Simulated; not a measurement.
An input:

```yaml
crystal:
  lattice:
    - [0.0, 5.0416564341, 5.0416564341]
    - [5.0416564341, 0.0, 5.0416564341]
    - [5.0416564341, 5.0416564341, 0.0]
  atoms:
    - { symbol: Sr, position: [0.125, 0.125, 0.125] }
    - { symbol: Sr, position: [0.875, 0.875, 0.875] }
hamiltonian:
  xc: blyp
  pseudopotentials:
    kind: paw
    paw:
      Sr: "pseudopotentials/Sr.paw"
basis:
  ecutwfc: 420
  fft_grid_basis: typed
kpoints:
  mp_grid: { grid: [9, 9, 9], shift: [0, 0, 0] }
magnetization:
  spin_polarized: false
scf:
  occupations: { method: fermi_dirac, width: 0.1 }
```

Terminal output

```
Engine: dft, aarch64-unknown-linux-gnu
Pseudopotentials: kind: paw
Pseudopotential: Sr, paw, valence charge 10, recommended cutoff 420 eV (normal) 
Functional definition: BLYP
  parameter beta = 0.0042
  parameter a = 0.04918
  parameter b = 0.132
  parameter c = 0.2533
  parameter d = 0.349
  exchange = b88_x(beta = beta)
  correlation = lyp_c(a = a, b = b, c = c, d = d)
Crystal: 2 atoms, lattice volume = 256.301 Å³
Basis set: ecut = 420 eV, 5029 PW (Γ), exchange–correlation on 96×96×96 points (8 copies of the dense FFT grid, shifted against one another)
Bands: 14, of which v1, the nominal top of the filled ones, is band 10 counted from 1 (9 counted from 0)
Symmetry: 48 space group operations
Space group: Fd-3m (ITA 227), of the structure as read, at distance tolerance 6.4e-5 Å
k-points: 35 of 729
Non-local potential: Sr, projectors of the file, l = 0: 3, l = 1: 2, l = 2: 2
PAW form: soft (Blöchl's): semilocal exchange-correlation on the pseudo side does not see the compensation charge
PAW frozen core: Sr, regenerated for the run's functional, and the local potential with it (the file was generated under x = pbe(κ = 0.804, μ = 0.2195149727645171), c = pbe(β = 0.06672455060314922))
PAW one-centre angular grid: Sr, 110 points (default); XC on 64 Gauss nodes
Initial density: superposition of atomic densities (neutral atoms: chi_scale 0, normalization atom), corrected by the library's trained network
Initial wavefunctions: pseudopotential atomic-orbital guess
Functional: x = b88, c = lyp
SCF iter   1: F=—  HF=-7112.017399 eV  |F-HF|=—  |Δ(HF+E_count)|=         —  Δρ=1.99e-3  dr2=1.58e-2  ethr=1.77e-3  ⟨swp⟩=10.7  Hψ=8736  notcnv=0
automatic band count: the SCF goes on with 18 bands, as 14 were too few: the levels above may hold too much charge
SCF iter   2: F=—  HF=-7112.017771 eV  |F-HF|=—  |Δ(HF+E_count)|=   3.72e-4  Δρ=4.98e-4  dr2=2.75e-3  ethr=7.88e-5  ⟨swp⟩=2.4  Hψ=1116  notcnv=0
SCF iter   3: F=—  HF=-7112.017495 eV  |F-HF|=—  |Δ(HF+E_count)|=   2.75e-4  Δρ=1.47e-4  dr2=9.77e-5  ethr=1.38e-5  ⟨swp⟩=2.0  Hψ=711  notcnv=0
SCF iter   4: F=—  HF=-7112.017411 eV  |F-HF|=—  |Δ(HF+E_count)|=   8.44e-5  Δρ=4.72e-5  dr2=4.37e-6  ethr=4.89e-7  ⟨swp⟩=2.5  Hψ=1121  notcnv=0
SCF iter   5: F=—  HF=-7112.017412 eV  |F-HF|=—  |Δ(HF+E_count)|=   1.30e-6  Δρ=8.02e-6  dr2=2.33e-7  ethr=2.19e-8  ⟨swp⟩=2.1  Hψ=1008  notcnv=0
SCF iter   6: F=-7112.017413 eV  HF=-7112.017413 eV  |F-HF|=1.09e-8  |Δ(HF+E_count)|=   4.58e-7  Δρ=1.37e-6  dr2=6.52e-9  ethr=5.00e-10  ⟨swp⟩=3.0  Hψ=1190  notcnv=0
SCF 1 converged in 6 iterations: F = -7112.017413 eV  dr2 = 6.52e-9
SCF converged after 6 iterations
Free energy (F): -7112.017413 eV
Harris-Foulkes:  -7112.017413 eV  (|F-HF|=1.09e-8)
Internal energy: -7111.928962 eV  (E = F + TS)
E sigma→0 (E₀):  -7111.973188 eV
Entropy (-TS):   -0.088450 eV (-44.225 meV/atom)
Fermi energy:    1.461446 eV
--- Per-component energies (eV) ---
  E_band       = -363.341463
  E_kinetic    = 476.638623
  E_local      = -2091.495074  (includes V_loc(G=0)·N_el)
  E_nonlocal   = 410.419073
  E_hartree    = 615.876759
  E_xc         = -335.411892
  E_vxc        = -307.551909  (∫ρ·V_xc dr)
  E_paw        = -5418.835368  (= ΣΔE_a)
  E_vpaw       = -83.104144  (= ΣTr[D̂ρ^β])
  E_aug_tail   = -0.000003  (compensation charges beyond the density's cutoff)
  E_ewald      = -769.270805
  E_core_change = 0.149726  (= ΣΔE_core)
  E_smearing   = -0.088450  (= −TS)
  E_closure    = -0.000000  (closes the sum)
  Σ components = -7112.017413   (vs F -7112.017413, Δ=0.00e0)
```

Time and hardware: the run behind this (2 atoms in its input) took 3.2 s (wall time) on 2 threads of Arm Neoverse V1. The host was shared, so the time is rough. The program was a development build.
